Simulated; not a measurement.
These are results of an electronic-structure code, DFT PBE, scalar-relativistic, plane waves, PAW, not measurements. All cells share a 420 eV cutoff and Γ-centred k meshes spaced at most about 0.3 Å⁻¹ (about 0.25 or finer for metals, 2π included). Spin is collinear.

Each guess is relaxed in cell and atoms at zero pressure, on a coarse mesh first where it starts far from rest and then on a converged one. The steps can't lower the symmetry of the start, but it can rise. Energies are static (0 K, no zero-point motion).

Two unrelaxed guesses for Ti2CdTe3:

A.

```
CELL_PARAMETERS angstrom
3.08777 1.78272 4.94887
-3.08777 1.78272 4.94887
0.00000 -3.56545 4.94887
ATOMIC_POSITIONS crystal
Ti 0.62478 0.62478 0.62478
Ti 0.37522 0.37522 0.37522
Cd 0.00000 0.00000 0.00000
Te 0.00000 0.50000 0.00000
Te 0.50000 0.00000 0.00000
Te 0.00000 0.00000 0.50000
```

B.

```
CELL_PARAMETERS angstrom
6.18162 0.00000 0.00000
-3.09081 5.35344 0.00000
0.00000 0.00000 4.77661
ATOMIC_POSITIONS crystal
Ti 0.33333 0.66667 0.00000
Ti 0.66667 0.33333 0.00000
Cd 0.00000 0.00000 0.00000
Te 0.50000 0.00000 0.50000
Te 0.50000 0.50000 0.50000
Te 0.00000 0.50000 0.50000
```

Problem. Where do they end, and which end is lower?

Solution. B ends lower, by 245 meV/atom. A: R-3m at 27.2 Å³/atom → R-3m at 61.7 Å³/atom; B: P6/mmm at 26.3 Å³/atom → P6/mmm at 29.5 Å³/atom. Counting Te atoms around Cd and Ti (those within 1.25 times the shortest such distance or 1.15 times the sum of covalent radii, 1.27 where that leaves under three; the shortest distance is added where it exceeds 1.18 times the sum of covalent radii), the end of A has Ti 3, Cd 6 from 3.7 Å and the end of B has Ti 6, Cd 12 from 4.2 Å. End of A. Conventional cell: a = 8.953 Å, c = 15.992 Å. Around Cd lie 2 Ti at 2.82 Å and 6 Te at 3.71 Å; around Ti lie 3 Te at 2.59 Å and 1 Cd at 2.82 Å; around Te lie 2 Ti at 2.59 Å and 2 Cd at 3.71 Å. End of B. Conventional cell: a = 7.623 Å, c = 3.513 Å. Around Cd lie 2 Cd at 3.51 Å; around Ti lie 6 Te at 2.82 Å and 2 Ti at 3.51 Å; around Te lie 4 Ti at 2.82 Å.

Ends held by symmetry can be saddle points. These runs have no spin–orbit coupling, which can matter for Te. The magnetic state reached may not be the lowest. Some candidate types were left out of the draw beforehand, so a known form may be missing.
